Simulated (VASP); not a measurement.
# SnO₂: Mössbauer parameters, by potentials

SnO₂, P4_2/mnm (no. 136), 6 atoms in the cell.

| Potentials | Quadrupole splitting of Sn (mm/s) | Time (s) |
|---|---|---|
| Sn, O | 0.576 | 20 |
| Sn_d_GW, O_GW | 0.500 | 47 |
| Sn_d, O_h | 0.540 | 35 |

## Input of the first row

INCAR:
```
SYSTEM = SnO2
GGA = PE
PREC = Accurate
ENCUT = 950
EDIFF = 1E-7
LREAL = .False.
LASPH = .True.
ALGO = Normal
NELM = 120
LWAVE = .False.
LCHARG = .False.
ISMEAR = 0
SIGMA = 0.02
KPAR = 4
LEFG = .True.
QUAD_EFG = -132 -25.58
```

KPOINTS:
```
k-points
0
Gamma
  5 5 8
```

POSCAR:
```
SnO2
1.0
    4.7380000000      0.0000000000      0.0000000000
    0.0000000000      4.7380000000      0.0000000000
    0.0000000000      0.0000000000      3.1865000000
Sn O
2 4
Direct
    0.5000000000      0.5000000000      0.5000000000
    0.0000000000      0.0000000000      0.0000000000
    0.8071000000      0.1929000000      0.5000000000
    0.6929000000      0.6929000000      0.0000000000
    0.1929000000      0.8071000000      0.5000000000
    0.3071000000      0.3071000000      0.0000000000
```

Commands:
```
cat potpaw_PBE.64/Sn/POTCAR potpaw_PBE.64/O/POTCAR > POTCAR
mpirun -np 4 vasp_std > vasp.out
```

Changes of the last row against the first:
```
- cat potpaw_PBE.64/Sn/POTCAR potpaw_PBE.64/O/POTCAR > POTCAR
+ cat potpaw_PBE.64/Sn_d/POTCAR potpaw_PBE.64/O_h/POTCAR > POTCAR
```

VASP 6.6.1 took 20 s on 4 cores (AMD EPYC 7R13 (Zen 3)), a shared host.
